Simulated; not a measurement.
Theory: DFT PBE, scalar-relativistic, plane waves, PAW. All cells share a 420 eV cutoff and Γ-centred k meshes spaced at most about 0.3 Å⁻¹ (about 0.25 or finer for metals, 2π included). No spin polarisation.

Temperature and zero-point effects are left out.

Problem. Which of these relaxed structures of TaH is the lowest in energy?
1.

```
Ta H
1.0
     1.75394   -2.41747    0.00000
     1.75394    2.41747    0.00000
     0.00000    0.00000    4.88089
Ta H
2 2
Direct
  0.50000 0.00000 0.50000
  0.00000 0.50000 0.00000
  0.00000 0.00000 0.25000
  0.00000 0.00000 0.75000
```

2.

```
Ta H
1.0
     5.62793    0.00000    0.00000
     0.00000    5.62793    0.00000
     0.00000    0.00000    2.84881
Ta H
4 4
Direct
  0.21068 0.71068 0.50000
  0.78932 0.28932 0.50000
  0.28932 0.21068 0.50000
  0.71068 0.78932 0.50000
  0.61664 0.11664 0.00000
  0.38336 0.88336 0.00000
  0.88336 0.61664 0.00000
  0.11664 0.38336 0.00000
```

Solution. 1. The other, cell 2, lies 0.64 eV/atom higher. Forms: cell 1 Cccm; cell 2 P4/mbm. Counting H atoms around Ta (those within 1.25 times the shortest such distance or 1.15 times the sum of covalent radii, 1.27 where that leaves under three; a plus sign parts nearer from farther groups): cell 1 has Ta 4; cell 2 has Ta 2+4. Origin: cell 1, invented, then shaken at random and relaxed again; cell 2, invented.

These runs have no spin–orbit coupling, which can matter for Ta. With hydrogen, zero-point motion can shift such differences by 10 meV/atom or more. Cells relaxed within their symmetry can be saddle points. Some structure types and database cells were kept out of the candidates from the start, so a known form may be missing.
